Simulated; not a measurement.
## Structure relaxation of CsOs3

The calculation used an electronic-structure code, DFT PBE, scalar-relativistic, plane waves, PAW. Cutoff 420 eV, Γ-centred k mesh, Gaussian smearing, no spin polarisation in the final step.

CsOs3 was placed on the BiF3 (D0_3) structure type (Fm-3m, No. 225), with Cs in place of Bi, Os in place of F, at a guessed volume.

```yaml
crystal:
  lattice:
    - [0.00000, 3.65380, 3.65380]
    - [3.65380, 0.00000, 3.65380]
    - [3.65380, 3.65380, 0.00000]
  atoms:
    - { symbol: Cs, position: [0.00000, 0.00000, 0.00000] }
    - { symbol: Os, position: [0.50000, 0.50000, 0.50000] }
    - { symbol: Os, position: [0.25000, 0.25000, 0.25000] }
    - { symbol: Os, position: [0.75000, 0.75000, 0.75000] }
```

Cell and atoms relax at zero pressure; the relaxation can't lower the symmetry of the start. After a coarse first stage the cell is made exact in the group found at 0.06 Å.

Formation energies are uncorrected and refer to the elements' standard structures at the same level.

**Question.** What does it relax into?

**Answer.** It keeps Fm-3m (No. 225). The result has the BiF3 (D0_3) structure. Conventional cell: a = 6.584 Å. Cs is coordinated by 8 Os at 2.85 Å and 6 Os at 3.29 Å; Os on Wyckoff site b (1 atom of the primitive cell) is coordinated by 8 Os at 2.85 Å and 6 Cs at 3.29 Å; around Os on Wyckoff site c (2 atoms of the primitive cell) lie 4 Cs at 2.85 Å, 4 Os at 2.85 Å and 6 Os at 3.29 Å.

```cif
data_structure
_symmetry_space_group_name_H-M 'Fm-3m'
_symmetry_Int_Tables_number 225
_cell_length_a 6.5844
_cell_length_b 6.5844
_cell_length_c 6.5844
_cell_angle_alpha 90.000
_cell_angle_beta 90.000
_cell_angle_gamma 90.000
_cell_volume 285.46
loop_
_atom_site_label
_atom_site_type_symbol
_atom_site_symmetry_multiplicity
_atom_site_Wyckoff_symbol
_atom_site_fract_x
_atom_site_fract_y
_atom_site_fract_z
_atom_site_occupancy
Cs1 Cs 4 a 0.00000 0.00000 0.00000 1
Os1 Os 4 b 0.50000 0.00000 0.00000 1
Os2 Os 8 c 0.25000 0.75000 0.75000 1
```

**Question.** What are its volume, energy, density and gap?

**Answer.** The volume per atom is 17.84 Å³, the density is 16.37 g/cm³ and the energy over the elements is 2.34 eV/atom. The gap on the 12×12×12 mesh is 0 eV (a metal).

The final run used a 12×12×12 mesh on its 4-atom cell and 0.10 eV smearing. For metals, differences of a few meV/atom aren't resolved. Spin–orbit coupling is left out. Symmetry constrained the relaxation, so the result can be a saddle point.

Cost: 3 runs of about 0.87 core-minutes in all, on Intel Xeon Platinum 8259CL (Skylake/Cascade Lake) (shared hosts).